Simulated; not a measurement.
Computed with an electronic-structure code, DFT PBE, scalar-relativistic, plane waves, PAW. Settings: cutoff 420 eV, Γ-centred meshes spaced at most about 0.3 Å⁻¹, and about 0.25 Å⁻¹ or finer for metals (2π included), Gaussian smearing. No spin polarisation.

All energies are static (0 K, no zero-point motion).

Two forms of Hf3BeCl3 were relaxed alike.

A.

```yaml
crystal:
  lattice:
    - [4.99176, -5.33807, 0.00000]
    - [4.99176, 5.33807, 0.00000]
    - [0.00000, 0.00000, 4.80891]
  atoms:
    - { symbol: Hf, position: [0.24064, 0.75936, 0.50000] }
    - { symbol: Hf, position: [0.75936, 0.24064, 0.50000] }
    - { symbol: Hf, position: [0.50000, 0.50000, 0.50000] }
    - { symbol: Be, position: [0.00000, 0.00000, 0.50000] }
    - { symbol: Cl, position: [0.50000, 0.00000, 0.50000] }
    - { symbol: Cl, position: [0.00000, 0.50000, 0.50000] }
    - { symbol: Cl, position: [0.50000, 0.50000, 0.00000] }
```

B.

```yaml
crystal:
  lattice:
    - [8.36453, 0.00000, 0.00000]
    - [-4.18227, 7.24390, 0.00000]
    - [0.00000, 0.00000, 3.50232]
  atoms:
    - { symbol: Hf, position: [0.50000, 0.00000, 0.50000] }
    - { symbol: Hf, position: [0.00000, 0.50000, 0.50000] }
    - { symbol: Hf, position: [0.50000, 0.50000, 0.50000] }
    - { symbol: Be, position: [0.00000, 0.00000, 0.50000] }
    - { symbol: Cl, position: [0.33333, 0.66667, 0.50000] }
    - { symbol: Cl, position: [0.66667, 0.33333, 0.50000] }
    - { symbol: Cl, position: [0.00000, 0.00000, 0.00000] }
```

Question: Which would you expect to be lower, and how large is the difference?

Answer: A is lower, by 272 meV/atom. A has space group Cmmm (No. 65), 36.6 Å³/atom and no gap on its mesh; B has space group P6/mmm (No. 191), 30.3 Å³/atom and no gap. Counting Cl atoms around Be and Hf (those within 1.25 times the shortest such distance or 1.15 times the sum of covalent radii, 1.27 where that leaves under three; the shortest distance is added where it exceeds 1.18 times the sum of covalent radii), A has Hf 2, Be 4 from 3.7 Å and B has Hf 2, Be 2. The lower one is the more open, so pressure narrows the difference. Even the lower one lies +0.56 eV/atom against the reference forms of the elements (uncorrected), so neither is stable at this level. Both come from invented guesses. The lowest form computed isn't among them: it has space group Pm-3m (No. 221), 19.0 Å³/atom and lies 1.17 eV/atom below the best shown.

Spin–orbit coupling, which can matter for Hf, is left out. In Cmmm, P6/mmm an odd number of electrons in the primitive cell allows no gap without spin; a larger cell or a magnetic state could open one. A magnetic state wasn't ruled out in cells without spin, among them Cmmm, P6/mmm. Cells relaxed within their symmetry can be saddle points. Some types were kept out of the candidates beforehand, so the set may lack a known form.
